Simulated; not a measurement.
Method: DFT PBE, scalar-relativistic, plane waves, PAW. Cutoff 420 eV, Γ-centred meshes of about 0.25 Å⁻¹ or finer for metals and 0.3 Å⁻¹ for insulators (2π included), Gaussian smearing. No spin polarisation.

Structures of ScAl₃As₄, relaxed with PBE:

A.

Space group P3m1 (No. 156). a = 4.090 Å, b = 4.090 Å, c = 13.679 Å, α = 90.00°, β = 90.00°, γ = 120.00°
```json
{"atom": "Sc", "site": "1a", "symmetry": "3m.", "x": "0.0000", "y": "0.0000", "z": "0.2474"}
{"atom": "Al", "site": "1a", "symmetry": "3m.", "x": "0.0000", "y": "0.0000", "z": "0.7482"}
{"atom": "Al", "site": "1b", "symmetry": "3m.", "x": "0.3333", "y": "0.6667", "z": "0.9895"}
{"atom": "Al", "site": "1b", "symmetry": "3m.", "x": "0.3333", "y": "0.6667", "z": "0.5065"}
{"atom": "As", "site": "1a", "symmetry": "3m.", "x": "0.0000", "y": "0.0000", "z": "0.0507"}
{"atom": "As", "site": "1a", "symmetry": "3m.", "x": "0.0000", "y": "0.0000", "z": "0.5656"}
{"atom": "As", "site": "1b", "symmetry": "3m.", "x": "0.3333", "y": "0.6667", "z": "0.3259"}
{"atom": "As", "site": "1b", "symmetry": "3m.", "x": "0.3333", "y": "0.6667", "z": "0.8070"}
```

B.

Space group P3m1 (No. 156). a = 4.009 Å, b = 4.009 Å, c = 13.412 Å, α = 90.00°, β = 90.00°, γ = 120.00°
```csv
atom,site,symmetry,x,y,z
Sc,1a,3m.,0.0000,0.0000,0.0857
Al,1a,3m.,0.0000,0.0000,0.3181
Al,1c,3m.,0.6667,0.3333,0.5652
Al,1b,3m.,0.3333,0.6667,0.8123
As,1c,3m.,0.6667,0.3333,0.2388
As,1a,3m.,0.0000,0.0000,0.5010
As,1c,3m.,0.6667,0.3333,0.7481
As,1b,3m.,0.3333,0.6667,0.9937
```

With PBE the energies per atom relative to A are: B −33 meV.

Question: What do the differences become with r2SCAN (500 eV) at these PBE geometries?

Answer: The order stays B < A.

```
cell  group  coarse PBE screen (meV/atom, to 10)  PBE, fine mesh (meV/atom)  r2SCAN at the PBE cell (meV/atom)  r2SCAN pressure (GPa)  gap PBE (eV)  gap r2SCAN (eV)
   A   P3m1                                    0                          0                                  0                   -1.5          1.27             1.56
   B   P3m1                                  -30                        -33                                -34                   -1.6          0.81             1.12
```

Energies count from A, gaps are read on the mesh, and pressure is positive in compression.

Kohn–Sham gaps at this level usually fall short of measured ones. With atoms moved at random, A and B came back.

Wall-clock times, where recorded: r2SCAN single point (2 runs, 8 atoms), 1.9 to 2.1 min each on one thread; PBE cell relaxation (2 runs, 8 atoms), 4 to 4.3 min each on one thread; PBE phonon run, 55 min on 3 threads. They ran on Arm Neoverse N1. Launch command of the longest: `dft run input.yaml --threads 3 --pin off --max-ram 7680MiB --backend cpu --events-out ev --progress --plain --runs-dir out`. The times give a sense of scale, and aren't a controlled comparison. The hosts were shared with other jobs. The program was a development build.
